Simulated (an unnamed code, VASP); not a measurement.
# One calculation of CsH, two programs

Contents of INCAR:

```
PREC     = Accurate       # precision mode
ENCUT    = 520            # plane-wave cutoff, eV
EDIFF    = 1E-6           # SCF threshold, eV
ISMEAR   = 0              # smearing method
SIGMA    = 0.01           # smearing width, eV
LREAL    = False          # projectors in reciprocal space
LASPH    = True           # aspherical terms in the spheres
NELM     = 100            # most SCF steps
ALGO     = Fast           # electronic algorithm
ISIF     = 2              # what is computed and relaxed
LWAVE    = False          # write WAVECAR
LCHARG   = False          # write CHGCAR
GGA      = PE             # functional
NBANDS   = 12             # bands
```

File KPOINTS:

```
Automatic mesh
0
Gamma
  4 4 4
```

The input POSCAR:

```
CsH
1.0
    0.0000000000      3.4951746506      3.4951746506
    3.4951746506      0.0000000000      3.4951746506
    3.4951746506      3.4951746506      0.0000000000
Cs H
1 1
Direct
    0.0000000000      0.0000000000      0.0000000000
    0.2500000000      0.2500000000      0.2500000000
```

Input for the unnamed code:

```yaml
crystal:
  lattice:
    - [0.0, 3.4951746506, 3.4951746506]
    - [3.4951746506, 0.0, 3.4951746506]
    - [3.4951746506, 3.4951746506, 0.0]
  atoms:
    - { symbol: Cs, position: [0.0, 0.0, 0.0] }
    - { symbol: H, position: [0.25, 0.25, 0.25] }
kpoints:
  mp_grid: { grid: [4, 4, 4] }
hamiltonian:
  xc: pbe
scf:
  occupations: { method: fixed }
  n_extra_bands: 4
output:
  forces: true
  stress: true
  eigenvalues: true
```

The cell was built by a generator and needn't be a form met in nature.

Alike in both runs: task single point; functional PBE; k mesh 4 × 4 × 4; no spin polarisation.

|  | VASP | unnamed code |
| --- | --- | --- |
| version | VASP 6.6.1 | unnamed code |
| potentials or method | VASP PAW PBE potentials, release 64 (Cs_sv, H) | plane waves, PAW |
| plane-wave cutoff (eV) | 520 | 420 |
| occupations | gaussian, width 0.01 eV | fixed |
| valence electrons in the cell | 10 | 10 |

|  | VASP | unnamed code | unnamed code less VASP |
| --- | --- | --- | --- |
| gap on the k mesh at the Fermi level (eV) | 2.87 | 2.87 | +0.001 |
| pressure (GPa) | 0.0 | 0.0 | +0.01 |

Caveats: spin-orbit coupling is left out, which moves the levels of the heavy elements. A k mesh can miss the band edges. A hybrid or GW would open this gap; PBE tends to underestimate it.

How long it took:

|  | unnamed code | VASP |
| --- | --- | --- |
| wall time | 0.46 s | not given |
| run on | 4 threads | 1 core |
| processor | not recorded | Intel Xeon Platinum 8488C (Sapphire Rapids) |
| launch command | `dft run input.yaml --threads 4 --pin off --max-ram 3686MiB --backend cpu --events-out ev --progress --plain --runs-dir out` | `mpirun -np 1 vasp_std > vasp.out` |

Each time is that of a single run on a host shared with other jobs, which can slow it. A run may also have computed things that aren't shown. The unnamed code was a development build.
